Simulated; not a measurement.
BeBr2, CdCl2 type at its r2SCAN+rVV10 geometry, run at 3 levels of theory. The cell comes from a prototype generator: it can be a known phase or a hypothetical one. Spin polarisation is off.

The LDA input:
```yaml
crystal:
  lattice:
    - [1.7427891908, 1.0061998084, 6.1128590256]
    - [-1.7427891908, 1.0061998084, 6.1128590256]
    - [0.0, -2.0123996168, 6.1128590256]
  atoms:
    - { symbol: Be, position: [0.0, 0.0, 0.0] }
    - { symbol: Br, position: [0.2588313555, 0.2588313555, 0.2588313555] }
    - { symbol: Br, position: [0.7411686445, 0.7411686445, 0.7411686445] }
kpoints:
  mp_grid: { grid: [8, 8, 8] }
  band_path:
    path:
      - [0.0, 0.0, 0.0]
      - [0.5, 0.5, 0.5]
      - [0.8152703933, 0.1847296067, 0.5]
      - [0.5, -0.1847296067, 0.1847296067]
      - [0.5, 0.0, 0.0]
      - [0.3423648034, -0.3423648034, 0.0]
      - [0.6576351966, 0.0, 0.3423648034]
      - [0.5, 0.0, 0.5]
      - [0.223958, 0.351562, 0.351562]
      - [0.0, 0.5, 0.5]
    npoints: 1
hamiltonian:
  xc: lda
scf:
  occupations: { method: fixed }
  n_extra_bands: 4
output:
  forces: true
  stress: true
  eigenvalues: true
```

Main results, then, where recorded, the levels near the gap in eV from the Fermi energy (columns number the bands from 0), one row a point of the path (Γ, T, H₂, H₀, L, S₀, S₂, F, (0.224, 0.352, 0.352), F):
```
Crystal: 3 atoms, lattice volume = 64.317 Å³
Symmetry: 12 space group operations
Space group: R-3m (ITA 166)
```
```
Basis set: ecut = 420 eV, 1263 PW (Γ), FFT grids on a1−a3, a2−a3, a3
k-points: 65 of 512
SCF converged after 6 iterations
Free energy (F): -5478.334447 eV
Fermi energy:    3.500109 eV
--- Forces (eV/Å), atoms counted from 1 ---
  atom   1  Be      0.00000      0.00000      0.00000
  atom   2  Br      0.00000      0.00000      0.24810
  atom   3  Br      0.00000      0.00000    -0.24810
--- Stress (GPa, compression-positive) ---
       -2.956706       0.000000       0.000000
        0.000000      -2.956706       0.000000
        0.000000       0.000000      -2.126815
  P = ⅓ Tr σ = -2.6801 GPa (-26.801 kbar)
```
```tsv
band_5	band_6	band_7	band_8	band_9	band_10
-0.245	-0.159	-0.159	4.544	4.977	6.313
-0.256	-0.229	-0.229	5.008	5.807	6.366
-2.990	-1.020	-0.996	5.320	6.306	7.854
-2.990	-1.020	-0.996	5.320	6.306	7.854
-1.997	-1.340	-0.599	4.523	5.703	7.811
-3.042	-1.035	-1.001	5.303	6.668	7.451
-3.042	-1.035	-1.001	5.303	6.668	7.451
-2.030	-0.511	-0.420	3.850	5.684	6.754
-0.842	-0.703	0.001	5.525	5.934	6.508
-2.030	-0.511	-0.420	3.850	5.684	6.754
```

LDA gives an indirect gap of 3.85 eV, from k = (0.224, 0.352, 0.352) to F; the least direct gap is 4.27 eV at F.

HSE06. Against the first input these blocks differ (the band path and keys that only write files left aside):
```yaml
kpoints:
  mp_grid: { grid: [6, 6, 6] }
hamiltonian:
  xc: hse06
```

```
Basis set: ecut = 420 eV, 1263 PW (Γ), FFT grids on a1−a2, a2, −a2+a3
k-points: 32 of 216
Exchange kernel: α = 0.2500, screened, ω = 0.2079 Å⁻¹, Wigner–Seitz truncation, v(0) = 1046.0084 eV·Å³, q-mesh 6×6×6
hybrid outer 1: dexx = +4.578e-3 eV, tail = 1.35e-5 eV
hybrid outer 2: dexx = +2.345e-7 eV, tail = 5.61e-9 eV, Δε = 4.10e-4 eV, ΔF = 3.26e-3 eV/Å
hybrid outer 3: dexx = +9.015e-11 eV, tail = 5.35e-11 eV, Δε = 1.28e-5 eV, ΔF = 3.43e-5 eV/Å
hybrid SCF converged: 3 outer / 13 inner (+2 warm-up)
Free energy (F): -5665.338546 eV
Fermi energy:    2.982845 eV
--- Forces (eV/Å), atoms counted from 1 ---
  atom   1  Be      0.00000      0.00000      0.00000
  atom   2  Br      0.00000      0.00000      0.19757
  atom   3  Br      0.00000      0.00000    -0.19757
--- Stress (GPa, compression-positive) ---
        0.008534       0.000000       0.000000
        0.000000       0.008534       0.000000
        0.000000       0.000000       0.361825
  P = ⅓ Tr σ = 0.1263 GPa (1.263 kbar)
```
```tsv
band_5	band_6	band_7	band_8	band_9	band_10
-0.277	-0.149	-0.149	6.014	6.374	7.721
-0.255	-0.224	-0.224	6.428	7.239	7.781
-3.173	-1.072	-1.053	6.569	7.718	9.368
-3.173	-1.072	-1.053	6.569	7.718	9.368
-2.124	-1.402	-0.615	5.717	7.099	9.322
-3.230	-1.084	-1.059	6.558	8.078	8.950
-3.230	-1.084	-1.059	6.558	8.078	8.950
-2.176	-0.562	-0.431	5.041	7.101	8.030
-0.876	-0.712	0.018	6.918	7.355	7.958
-2.176	-0.562	-0.431	5.041	7.101	8.030
```

HSE06 gives an indirect gap of 5.02 eV, from k = (0.224, 0.352, 0.352) to F; the least direct gap is 5.47 eV at F. The mean stress, +0.1 GPa, is small, and the program warns that its thresholds are loose for a hybrid's stress.

PBE0. Against the first input these blocks differ (the band path and keys that only write files left aside):
```yaml
kpoints:
  mp_grid: { grid: [6, 6, 6] }
hamiltonian:
  xc: pbe0
```

```
Basis set: ecut = 420 eV, 1263 PW (Γ), FFT grids on a1−a2, a2, −a2+a3
k-points: 32 of 216
hybrid outer 1: dexx = +6.566e-3 eV, tail = 2.14e-5 eV
hybrid outer 2: dexx = +4.304e-7 eV, tail = 1.20e-8 eV, Δε = 1.07e-3 eV, ΔF = 2.22e-3 eV/Å
hybrid SCF converged: 2 outer / 10 inner (+2 warm-up)
Free energy (F): -5665.204414 eV
Fermi energy:    2.616046 eV
--- Forces (eV/Å), atoms counted from 1 ---
  atom   1  Be      0.00000      0.00000      0.00000
  atom   2  Br      0.00000      0.00000      0.18579
  atom   3  Br      0.00000      0.00000    -0.18579
--- Stress (GPa, compression-positive) ---
        0.031444       0.000000       0.000000
        0.000000       0.031444       0.000000
        0.000000       0.000000       0.391034
  P = ⅓ Tr σ = 0.1513 GPa (1.513 kbar)
```
```tsv
band_5	band_6	band_7	band_8	band_9	band_10
-0.287	-0.156	-0.156	6.711	7.086	8.463
-0.254	-0.233	-0.233	7.140	7.959	8.525
-3.214	-1.090	-1.070	7.309	8.445	10.118
-3.214	-1.090	-1.070	7.309	8.445	10.118
-2.147	-1.429	-0.623	6.449	7.822	10.079
-3.272	-1.103	-1.076	7.297	8.812	9.692
-3.272	-1.103	-1.076	7.297	8.812	9.692
-2.203	-0.571	-0.435	5.763	7.816	8.752
-0.888	-0.725	0.019	7.645	8.082	8.691
-2.203	-0.571	-0.435	5.763	7.816	8.752
```

PBE0 gives an indirect gap of 5.74 eV, from k = (0.224, 0.352, 0.352) to F; the least direct gap is 6.20 eV at F. The mean stress, +0.2 GPa, is small, and the program warns that its thresholds are loose for a hybrid's stress.

The hybrids run on coarser meshes, which limits their stresses and small splittings of levels.

Totals of different functionals can't be compared.

The runs are scalar-relativistic, without spin-orbit coupling.

Timing: 6 timed runs behind this (inputs of 3 atoms) needed 1.4 to 88 s of wall time each (median 18 s), on 2 threads of Arm Neoverse V2. Among them: LDA single point, 1.4 s; PBE band structure, 1.8 s; r2SCAN+rVV10 relaxation, 27 s; PBE0 single point, 82 s; HSE06 single point, 88 s. Launch command: `dft run input.yaml --threads 2 --pin off --max-ram 2211MiB --backend cpu --events-out ev --progress --plain --runs-dir out`. This isn't a like-for-like benchmark. The hosts were shared with other jobs. The program was a development build.
